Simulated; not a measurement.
# EuGe3Pt: relaxation

The command:

```bash
dft run input.yaml --threads 2 --pin off --max-ram 4096MiB --backend cpu --events-out ev --progress --plain --runs-dir out
```

The input file (plane waves):

```yaml
crystal:
  lattice:
    - [-0.012951, 4.494634, -0.009932]
    - [4.499053, -0.012951, -0.02986]
    - [2.276711, 2.252037, -5.121573]
  atoms:
    - { symbol: Eu, position: [0.003555, 0.009826, 0.012127] }
    - { symbol: Pt, position: [0.631568, 0.689227, 0.67727] }
    - { symbol: Ge, position: [0.394042, 0.423067, 0.19956] }
    - { symbol: Ge, position: [0.799124, 0.262765, 0.446576] }
    - { symbol: Ge, position: [0.30966, 0.658882, 0.495951] }
kpoints:
  mp_grid: { grid: [5, 5, 4], shift: [0.0, 0.0, 0.5] }
magnetization:
  spin_polarized: true
scf:
  occupations: { method: fermi_dirac }
  lower_state_search: "off"
hamiltonian:
  pseudopotentials: { kind: paw }
  xc: pbe
  hubbard:
    projectors: all-electron-ortho-atomic
    sites: [{ species: Eu, l: f, u_eff: 4.52 }]
basis:
  ecutwfc: 420
  fft_grid_basis: typed
relax:
  max_steps: 80
  f_tol: 0.03
output:
  forces: true
  stress: true
  eigenvalues: true
  populations: true
  elf: true
  write_potential: true
  volumetric_format: npy
  dos:
    e_range: [-12, 8]
    de: 0.05
    projected: { site_lists: { Eu: [Eu], Ge: [Ge], Pt: [Pt] } }
  bader: false
checkpoint:
  read: saved_state
```

Origin of the cell: a strained cell with displaced atoms, so it need not be a known compound.

The smearing width isn't typed, so it takes its default of 0.1 eV.

The saved state is a converged single point of the same cell, with its larger moments on Eu1 up.

Output (shortened):

```
Warning: output.stress: scf.convergence.dr2_threshold = 1e-7 eV (the SCF's general default) is looser than the 5e-10 eV advised for a printed stress (1e-10 eV for each atom of the cell: 5). W […]
Eu: projections on atomic orbitals take those of the free atom [Kr 4d10] 4f7 5s2 5p6 5d0 6s2, of charge +0.00 (hamiltonian.pseudopotentials.projection_atoms); the dataset's partial waves leav […]
Pt: projections on atomic orbitals take those of the free atom [Kr 4d10 4f14] 5s2 5p6 5d9 6s1, of charge +0.00 (hamiltonian.pseudopotentials.projection_atoms); the dataset's partial waves lea […]
Ge: projections on atomic orbitals take those of the free atom [Ar] 3d10 4s2 4p2, of charge +0.00 (hamiltonian.pseudopotentials.projection_atoms); the dataset's partial waves leave at most 1. […]
band count auto-derived: 48 (N_el = 77.0; filled up to band 39; 47 by the electrons, moments and atoms)
Pseudopotentials: kind: paw
Pseudopotential: Eu, paw, valence charge 17, recommended cutoff 420 eV (normal), Eu.paw
Pseudopotential: Pt, paw, valence charge 18, recommended cutoff 420 eV (normal), Pt.paw
Pseudopotential: Ge, paw, valence charge 14, recommended cutoff 420 eV (normal), Ge.paw
Functional definition: PBE
  exchange = pbe_x(kappa = kappa, mu = beta*pi^2/3)
[… 14 lines left out …]
Initial density: read from a saved state, or passed on in memory by an earlier SCF of this step, an earlier step, the calling program or the single point that the run made first
Functional: x = pbe(κ = 0.804, μ = 0.219515), c = pbe(β = 0.066725)
SCF iter   1: F=—  HF=-34175.551274 eV  Δρ=5.61e-3  dr2=8.35e-3  dr2_m=1.79e-2  M=6.979 μB ∫|m|=7.117 μB
SCF iter   2: F=—  HF=-34175.681804 eV  Δρ=3.50e-3  dr2=9.41e-4  dr2_m=8.13e-3  M=6.987 μB ∫|m|=7.126 μB
SCF iter   3: F=—  HF=-34175.813074 eV  Δρ=1.50e-3  dr2=3.92e-4  dr2_m=1.41e-3  M=6.992 μB ∫|m|=7.133 μB
SCF iter   4: F=—  HF=-34175.844965 eV  Δρ=1.56e-4  dr2=5.51e-5  dr2_m=8.80e-6  M=6.997 μB ∫|m|=7.142 μB
SCF iter   5: F=—  HF=-34175.845049 eV  Δρ=7.80e-5  dr2=2.42e-5  dr2_m=1.47e-6  M=6.998 μB ∫|m|=7.143 μB
SCF iter   6: F=—  HF=-34175.845062 eV  Δρ=2.22e-5  dr2=4.26e-6  dr2_m=1.18e-7  M=6.998 μB ∫|m|=7.145 μB
SCF iter   7: F=—  HF=-34175.845062 eV  Δρ=1.72e-5  dr2=6.38e-7  dr2_m=7.35e-8  M=6.998 μB ∫|m|=7.145 μB
SCF iter   8: F=—  HF=-34175.845062 eV  Δρ=6.59e-6  dr2=1.85e-7  dr2_m=2.87e-9  M=6.998 μB ∫|m|=7.145 μB
SCF iter   9: F=-34175.845062 eV  HF=-34175.845062 eV  Δρ=1.91e-6  dr2=2.02e-8  dr2_m=3.65e-10  M=6.998 μB ∫|m|=7.145 μB
relax step   1: F+E_penalty+E_count = -34175.845062 eV  Δ(F+E_penalty+E_count) = +0.000e0 eV  max|allowed force component| = 4.811e0 eV/Å  Δτ_max = 0.0000 Å  (9 SCF iters, accepted)
relax step   2: F+E_penalty+E_count = -34177.218562 eV  Δ(F+E_penalty+E_count) = -1.374e0 eV  max|allowed force component| = 1.100e0 eV/Å  Δτ_max = 0.1958 Å  (7 SCF iters, dr2 threshold 1.00e-4 eV, accepted)
relax step   3: F+E_penalty+E_count = -34177.479332 eV  Δ(F+E_penalty+E_count) = -2.608e-1 eV  max|allowed force component| = 3.510e-1 eV/Å  Δτ_max = 0.1975 Å  (7 SCF iters, dr2 threshold 7.56e-5 eV, accepted)
relax step   4: F+E_penalty+E_count = -34177.510482 eV  Δ(F+E_penalty+E_count) = -3.115e-2 eV  max|allowed force component| = 3.239e-2 eV/Å  Δτ_max = 0.0858 Å  (8 SCF iters, dr2 threshold 7.70e-6 eV, accepted)
relax step   5: F+E_penalty+E_count = -34177.510556 eV  Δ(F+E_penalty+E_count) = -7.365e-5 eV  max|allowed force component| = 1.894e-2 eV/Å  Δτ_max = 0.0077 Å  (7 SCF iters, accepted)
SCF 5 converged in 7 iterations: F = -34177.510556 eV  dr2 = 2.32e-8
SCF converged after 7 iterations
Magnetization: 6.9751 μB (41.9876 up, 35.0124 down)
Absolute magnetization: 7.1446 μB (∫|ρ↑−ρ↓|, with the PAW one-centre terms)
Spin contamination: 0.0864 ħ² per cell (⟨S²⟩ above its minimum at these occupations)
Per-site moments (μB) at R_I (Å): [(6.905141, 1.361128), (-0.019853, 1.018281), (-0.010778, 1.018281), (-0.012064, 1.035636), (-0.012139, 1.035416)]
Free energy (F): -34177.510556 eV
Harris-Foulkes:  -34177.510556 eV  (|F-HF|=4.03e-8)
Internal energy: -34177.464927 eV  (E = F + TS)
E sigma→0 (E₀):  -34177.487741 eV
Entropy (-TS):   -0.045629 eV (-9.126 meV/atom)
Fermi energy:    13.251686 eV
--- Per-component energies (eV) ---
  E_band       = -543.611779
  E_kinetic    = 1323.965010
  E_local      = -10502.504874  (includes V_loc(G=0)·N_el)
  E_nonlocal   = 1929.255039
  E_hartree    = 4435.386542
  E_xc         = -667.646998
  E_vxc        = -702.138091  (∫ρ·V_xc dr)
  E_hubbard    = 0.152042  (on-site DFT+U / exact-exchange correction)
  E_vhub       = -15.430250  (the Hubbard potential's part of the band-sum identity)
  E_paw        = -21901.161582  (= ΣΔE_a)
  E_vpaw       = -1447.531652  (= ΣTr[D̂ρ^β])
  E_aug_tail   = 0.001191  (compensation charges beyond the density's cutoff)
  E_ewald      = -8794.911297
  E_smearing   = -0.045629  (= −TS)
  Σ components = -34177.510556   (vs F -34177.510556, Δ=0.00e0)
--- Forces (eV/Å), atoms counted from 1 ---
  atom   1  Eu    -0.005931    -0.001745    -0.011451
  atom   2  Pt     0.018940     0.012522     0.009208
  atom   3  Ge    -0.010798    -0.010763    -0.011186
  atom   4  Ge    -0.001580    -0.001900     0.007265
  atom   5  Ge    -0.000619     0.001903     0.006188
  max |Σ_I F_I| component: 2.34e-5 eV/Å
--- Stress (GPa, compression-positive) ---
        1.147220       0.275332       0.368000
        0.275332       1.174611       0.067809
        0.368000       0.067809       0.737453
  P = ⅓ Tr σ = 1.0198 GPa (10.198 kbar)
Occupation matrices written to <dir>
--- Relaxed structure (5 steps of the walk, 5 accepted, 0 SCFs on fresh bases) ---
  F+E_penalty+E_count = -34177.510556 eV   max|allowed force component| = 1.894e-2 eV/Å
  atoms:
    - { symbol: Eu, position: [0.015861, -0.002763, -0.009361] }
    - { symbol: Pt, position: [0.659436, 0.638944, 0.698956] }
    - { symbol: Ge, position: [0.420679, 0.402730, 0.182706] }
    - { symbol: Ge, position: [0.771857, 0.251463, 0.479778] }
    - { symbol: Ge, position: [0.270117, 0.753393, 0.479405] }
--- Löwdin populations: 5 sites ---
  site symbol       q [e]    m [muB]
     0     Eu     16.9623     7.0699
     1     Pt     17.5891    -0.0214
     2     Ge     14.0913    -0.0241
     3     Ge     14.0812    -0.0237
     4     Ge     14.0815    -0.0239
  spilling = 0.002527 (of n_electrons = 77.000000)
```

The starting structure.

Space group P1 (No. 1); the run's cell has a = 4.495 Å, b = 4.499 Å, c = 6.040 Å, α = 67.58°, β = 68.06°, γ = 90.33°. Shortest distances: Ge–Pt 2.15 Å, Ge–Ge 2.33 Å, Eu–Ge 3.08 Å, Eu–Pt 3.40 Å.

The relaxed structure.

Space group P1 (No. 1); the run's cell has a = 4.495 Å, b = 4.499 Å, c = 6.040 Å, α = 67.58°, β = 68.06°, γ = 90.33°. Shortest distances: Ge–Pt 2.47 Å, Ge–Ge 2.70 Å, Eu–Ge 3.30 Å, Eu–Pt 3.47 Å.

```
Free energy lowered by                                  : 333.1 meV/atom
Final pressure                                          : 1.02 GPa
Relaxation steps listed                                 : 5
Gap on the mesh                                         : none (metal)
Site moments at the end (small spheres, which read low) : Eu1 +6.9 μB
Total moment                                            : 6.98 μB
```

Caveats: no spin-orbit coupling, though heavy elements are present; the SCF threshold is looser than advised for a stress; the k mesh is coarse if the cell is a metal; the magnetic state was chosen at the start cell and may not be the lowest after relaxing.

The run took 85 s on 2 threads of Intel(R) Xeon(R) 6975P-C (Granite Rapids) (shared host), peak memory 0.88 GiB, from a saved density.
